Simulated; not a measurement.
Free-standing sheet of Gd2CCl2, relaxed with PBE+D3(BJ):

```yaml
crystal:
  lattice:
    - [3.73440, 0.00000, 0.00000]
    - [-1.86720, 3.23408, 0.00000]
    - [0.00000, 0.00000, 36.79431]
  periodic: [true, true, false]
  atoms:
    - { symbol: Gd, position: [0.33333, 0.66667, 0.49925] }
    - { symbol: Gd, position: [0.66667, 0.33333, 0.42481] }
    - { symbol: C, position: [0.00000, 0.00000, 0.46203] }
    - { symbol: Cl, position: [0.66667, 0.33333, 0.54709] }
    - { symbol: Cl, position: [0.33333, 0.66667, 0.37697] }
```

All runs: unnamed code, plane waves and PAW. First level: PBE+D3(BJ), scalar-relativistic. Cutoff 420 eV; k points 12×12×1 on the computed 5-atom cell (Γ-centred); Gaussian smearing, width 0.02 eV; collinear spin with starting moments 7.6 7.6 -0.1 0.0 0.0 μB. No periodic images along c.

```yaml
Band_gap_on_the_sampled_k_points: 0.49 eV
Least_direct_gap: 0.50 eV (nearly direct)
Ionisation_potential_from_the_Kohn-Sham_band_edge: 5.70 eV
Electron_affinity_from_the_Kohn-Sham_band_edge: 5.20 eV
Moment: 14.00 μB per cell
```

(1) What does r2SCAN give at the same atoms (12×12×1 mesh, 500 eV)?

The state reached may not be the lowest one. Spin-orbit coupling is left out, which matters for the bands of heavy elements. Without a Hubbard U the f levels lie too near the Fermi level, so gaps, band edges and the localisation of f electrons are unreliable. The sheet is a generated trial structure of the M2XT2 type, which may not exist. Gaps are read on the k points sampled, so a band crossing between them can be missed. Semilocal functionals without U can misjudge the magnetic state of such a slab.

Answers

(1) Band gap on the sampled k points 0.68 eV; least direct gap 0.69 eV (nearly direct); ionisation potential from the Kohn-Sham band edge 5.89 eV; electron affinity from the Kohn-Sham band edge 5.21 eV; moment 14.00 μB per cell.

Wall times with 5 atoms in the input: r2SCAN single point, 32 s; PBE+D3(BJ) cell relaxation, 48 s. They ran on 4 threads of Intel Xeon 6975P-C (Granite Rapids). Launch command: `dft run input.yaml --threads 4 --pin off --max-ram 10240MiB --backend cpu --events-out ev --progress --plain --runs-dir out`. Each time covers all that its run computed. The hosts were shared with other jobs. The program was a development build.
